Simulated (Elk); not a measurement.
## Core levels through a slab: Cd (0001), 5 layers

The slab, cut from the hcp crystal, was relaxed on PAW files and then solved with all electrons (bulk row: 12×12×6 mesh):

```xyz
5
Lattice="2.9756 0.0000 0.0000 -1.4878 2.5770 0.0000 0.0000 0.0000 23.8812" Properties=species:S:1:pos:R:3 pbc="T T T"
Cd    0.0000    0.0000    6.5833
Cd    0.0000    1.7180    9.3044
Cd    0.0000    0.0000   11.9406
Cd    0.0000    1.7180   14.5768
Cd    0.0000    0.0000   17.2979
```

Computed with Elk 11.2.3 (with local patches); functional PBEsol, scalar-relativistic. Settings: a Γ-centred 12×12×1 k mesh, Fermi–Dirac smearing of 0.1 eV, R·Kmax = 7, lmax = 8, sphere radii Cd 2.60 bohr, no spin polarisation. Methods: all-electron APW+lo with Dirac cores.

Elk's basis wasn't converged run by run.

Kohn–Sham Cd 3d5/2 levels count as depth below the Fermi level.

```json
{"atom": "Cd1", "height (Å)": "0.00", "level (eV)": "387.83", "sphere charge (e)": "46.626"}
{"atom": "Cd2", "height (Å)": "2.72", "level (eV)": "388.04", "sphere charge (e)": "46.677"}
{"atom": "Cd3", "height (Å)": "5.36", "level (eV)": "?", "sphere charge (e)": "46.689"}
{"atom": "bulk", "height (Å)": "–", "level (eV)": "387.91", "sphere charge (e)": "46.665"}
```

Task: Fill in "level (eV)" for the row "Cd3".

Result: 388.06.

Task: What work function follows from the Coulomb potential in the vacuum?

Result: 3.90 eV.

Task: With a whole 3d5/2 hole on the outer or on the middle atom of every cell, what is the shift of the outer atom?

Result: -0.18 eV (total-energy difference; 402.44 against 402.62 eV), where the ground-state levels alone give -0.22 eV. The difference, +0.04 eV, is the final state's part, for a whole layer of holes, and lies within the error of the set-up. The hole is shared by both spins, which puts the absolute values above those of a spin-polarised hole, and the one-sided hole has no dipole correction.

Cost: 4 timed runs behind this (inputs of 2 to 5 atoms) needed 7.4 to 64 s of wall time each, on 2 threads of Intel Xeon Platinum 8375C (Ice Lake). Launch command: `OMP_NUM_THREADS=2 elk`. The hosts were shared with other jobs.
